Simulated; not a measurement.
Theory: DFT PBE, scalar-relativistic, plane waves, PAW. Settings: cutoff 420 eV, Γ-centred meshes spaced at most about 0.3 Å⁻¹ (2π included), Gaussian smearing. No spin polarisation.

Each guess is relaxed in cell and atoms at zero pressure, on a coarse mesh first where it starts far from rest and then on a converged one. The steps can't lower the symmetry of the start, but it can rise. Energies are static (0 K, no zero-point motion).

Two unrelaxed guesses for HfTi₃O₈:

A. (collinear spin from parallel moments)

```
CELL_PARAMETERS angstrom
3.62686 0.00000 0.00000
0.00000 3.62686 0.00000
0.00000 0.00000 10.25832
ATOMIC_POSITIONS crystal
Hf 0.50000 0.50000 0.00000
Ti 0.00000 0.00000 0.75000
Ti 0.00000 0.00000 0.25000
Ti 0.50000 0.50000 0.50000
O 0.50000 0.00000 0.87500
O 0.00000 0.50000 0.12500
O 0.50000 0.00000 0.37500
O 0.00000 0.50000 0.62500
O 0.50000 0.00000 0.12500
O 0.00000 0.50000 0.37500
O 0.50000 0.00000 0.62500
O 0.00000 0.50000 0.87500
```

B. (collinear spin from parallel moments)

```
CELL_PARAMETERS angstrom
5.08243 0.00000 0.00000
0.00000 5.08243 0.00000
0.00000 0.00000 5.22390
ATOMIC_POSITIONS crystal
Hf 0.50000 0.50000 0.50000
Ti 0.00000 0.00000 0.50000
Ti 0.50000 0.00000 0.00000
Ti 0.00000 0.50000 0.00000
O 0.75000 0.25000 0.69721
O 0.25000 0.75000 0.69721
O 0.75000 0.75000 0.80279
O 0.25000 0.25000 0.80279
O 0.75000 0.75000 0.30279
O 0.25000 0.25000 0.30279
O 0.75000 0.25000 0.19721
O 0.25000 0.75000 0.19721
```

Question: Where do they end, and which end is lower?

Answer: B ends lower, by 159 meV/atom. A: P4/mmm at 11.2 Å³/atom → P4/mmm at 9.8 Å³/atom; B: P-42m at 11.2 Å³/atom → P-42m at 10.4 Å³/atom. Counting O atoms around Hf and Ti (those within 1.25 times the shortest such distance or 1.15 times the sum of covalent radii, 1.27 where that leaves under three; a plus sign parts nearer from farther groups), the end of A has Hf 8, Ti 8 and the end of B has Hf 4+4, Ti 4+4. End of A. Conventional cell: a = 3.468 Å, c = 9.809 Å. Around Hf lie 8 O at 2.16 Å, 4 Hf at 3.47 Å and 8 Ti at 3.50 Å; Ti on a site of symmetry 4mm is surrounded by 8 O at 2.11 Å, 8 Ti at 3.43–3.47 Å and 4 Hf at 3.50 Å; around O on its first site lie 2 Ti at 2.11 Å, 2 Hf at 2.16 Å and 6 O at 2.41–2.59 Å; 2 more sites not described. End of B. Conventional cell: a = 4.879 Å, c = 5.255 Å. Around Hf lie 4 O at 2.06 Å, 4 O at 2.38 Å and 12 Ti at 3.45–3.59 Å; Ti on a site of symmetry -42m has 4 O at 1.85 Å, 4 O at 2.57 Å and 4 Hf at 3.45 Å; around O on its first site lie 1 Ti at 1.85 Å, 1 Hf at 2.06 Å and 2 Ti at 2.43 Å; 2 more sites not described.

Cells without such a test can be saddle points. Shaken at random and relaxed again, the end of B falls into a cell with space group P2 (No. 3), 85 meV/atom lower, so it is a saddle point or a shallow minimum. Neither end is the lowest form computed: that has Hf and Ti ordered on anatase sites, space group P-4m2 (No. 115) and lies 102 meV/atom below the better end. Spin–orbit coupling, which can matter for Hf, is left out. Some candidate types were left out of the draw beforehand, so a known form may be missing.
